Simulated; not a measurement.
## What strain does to InGaN2 (ordering on zincblende)

InGaN2 as one 4-atom ordering (P-4m2) on the zincblende lattice, relaxed with r2SCAN in a plane-wave code. It is tetragonal, P-4m2 (No. 115); a = 3.340 Å, c = 4.792 Å in the conventional setting, 13.36 Å³ an atom. Ga is surrounded by 4 N at 1.97 Å; N is surrounded by 2 Ga at 1.97 Å and 2 In at 2.14 Å; In is surrounded by 4 N at 2.14 Å.

The axes x, y and z are those of this cell:
```
CELL_PARAMETERS angstrom
3.34001 0.00000 0.00000
0.00000 3.34001 0.00000
0.00000 0.00000 4.79178
ATOMIC_POSITIONS crystal
Ga 0.00000 0.00000 0.00000
N 0.00000 0.50000 0.21988
In 0.50000 0.50000 0.50000
N 0.50000 0.00000 0.78012
```

Unstrained: With PBE the gap is 0.324 eV and direct, at Γ. r2SCAN gives a direct gap of 0.643 eV at Γ. With HSE06 the gap is 1.370 eV and direct, at Γ. Meshes: PBE 8×8×6, r2SCAN 8×8×6, HSE06 6×6×4. Strains are changes of length per length. After each strain the atoms were relaxed again with r2SCAN within the symmetry that the strain leaves, so tilts or polar shifts that break it weren't tested; points keep the names that they have in the unstrained zone. No spin polarisation and no zero-point or thermal motion; the cell was built from a prototype and may be hypothetical.

Changes of the least gap in eV (an overlap counts as a negative gap):

| strain | volume change (%) | space group | PBE | r2SCAN | HSE06 | energy rise, r2SCAN (meV/atom) |
| --- | --- | --- | --- | --- | --- | --- |
| biaxial -2.1 % in x and y, z held | -4.2 | P-4m2 | +0.142 | +0.149 | +0.179 | 13.7 |
| uniaxial -1.55 % along x | -1.5 | Pmm2 | +0.005 | +0.006 | +0.020 | 3.0 |

Biaxial -2.1 % in x and y, z held. HSE06: the gap goes from 1.370 to 1.549 eV (+0.179 eV); with r2SCAN the top three valence levels at Γ, grouped 2+1 from the top over 354 meV, become 2+1 over 454 meV. Stress change with r2SCAN, compression positive: xx +8.19, yy +8.19, zz +6.38 GPa.

Uniaxial -1.55 % along x, other directions held. HSE06: the gap goes from 1.370 to 1.390 eV (+0.020 eV); with r2SCAN the top three valence levels at Γ, grouped 2+1 from the top over 354 meV, become 1+1+1 over 437 meV. Stress change with r2SCAN, compression positive: xx +4.71, yy +1.02, zz +2.18 GPa.

Spin-orbit coupling is left out, which matters wherever the heavy atoms make up the band edges.

The meshes of the hybrids are coarse, so their gaps aren't converged to the digits shown.

The splittings at Γ are without spin-orbit coupling, which regroups them where it is of like size or larger.

Wall times with 4 atoms in the input: PBE single point (2 runs), 4.4 to 7 s each on 4 threads; PBE band structure, 5.8 s on 2 threads; r2SCAN single point (3 runs), 9.9 to 17 s each on 2 to 4 threads; PBE relaxation, 29 s on 2 threads; r2SCAN relaxation, 33 s on 2 threads; HSE06 single point (3 runs), 87 s to 2.2 min each on 2 to 4 threads. The processor wasn't recorded. The times give a sense of scale, and aren't a controlled comparison. The program was a development build.
